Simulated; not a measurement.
Level of theory: DFT PBE, scalar-relativistic, plane waves, PAW. Settings: cutoff 420 eV, Γ-centred meshes spaced at most about 0.3 Å⁻¹ (2π included), Gaussian smearing. No spin polarisation.

Temperature and zero-point effects are left out.

Two relaxed structures of Na4ICl3:

A.

Space group P4/mmm (No. 123). a = 4.241 Å, b = 4.241 Å, c = 11.801 Å, α = 90.00°, β = 90.00°, γ = 90.00°
```json
{"atom": "Na", "site": "2g", "symmetry": "4mm", "x": "0.0000", "y": "0.0000", "z": "0.2318"}
{"atom": "Na", "site": "1c", "symmetry": "4/mmm", "x": "0.5000", "y": "0.5000", "z": "0.0000"}
{"atom": "Na", "site": "1d", "symmetry": "4/mmm", "x": "0.5000", "y": "0.5000", "z": "0.5000"}
{"atom": "I", "site": "1b", "symmetry": "4/mmm", "x": "0.0000", "y": "0.0000", "z": "0.5000"}
{"atom": "Cl", "site": "2h", "symmetry": "4mm", "x": "0.5000", "y": "0.5000", "z": "0.2386"}
{"atom": "Cl", "site": "1a", "symmetry": "4/mmm", "x": "0.0000", "y": "0.0000", "z": "0.0000"}
```

B.

Space group Cmmm (No. 65). a = 8.392 Å, b = 11.844 Å, c = 4.199 Å, α = 90.00°, β = 90.00°, γ = 90.00°
```csv
atom,site,symmetry,x,y,z
Na,4i,m2m,0.5000,0.2600,0.0000
Na,4h,2mm,0.7707,0.0000,0.5000
I,2b,mmm,0.5000,0.0000,0.0000
Cl,4f,..2/m,0.2500,0.7500,0.5000
Cl,2a,mmm,0.0000,0.0000,0.0000
```

Question: Which is lower in energy, and by how much?

Answer: B is lower, by 7 meV/atom. A has I and Cl ordered on rock salt sites, space group P4/mmm (No. 123), 26.5 Å³/atom and a gap of 3.97 eV on its mesh; B has I and Cl ordered on rock salt sites, space group Cmmm (No. 65), 26.1 Å³/atom and a gap of 3.50 eV. Counting Cl or I atoms around Na (for each partner element, those within 1.25 times its shortest distance or 1.15 times the sum of covalent radii, where it is the nearest in units of that sum or under 1.3; a plus sign parts groups by distance over the sum of covalent radii; a slash parts the counts of unlike sites), A has Na 4+2/6 and B has Na 6. Both come from invented guesses.

These runs have no spin–orbit coupling, which can matter for I. Kohn–Sham gaps at this level usually fall short of measured ones. The missing spin–orbit coupling can work the other way here. Cells relaxed within their symmetry can be saddle points.
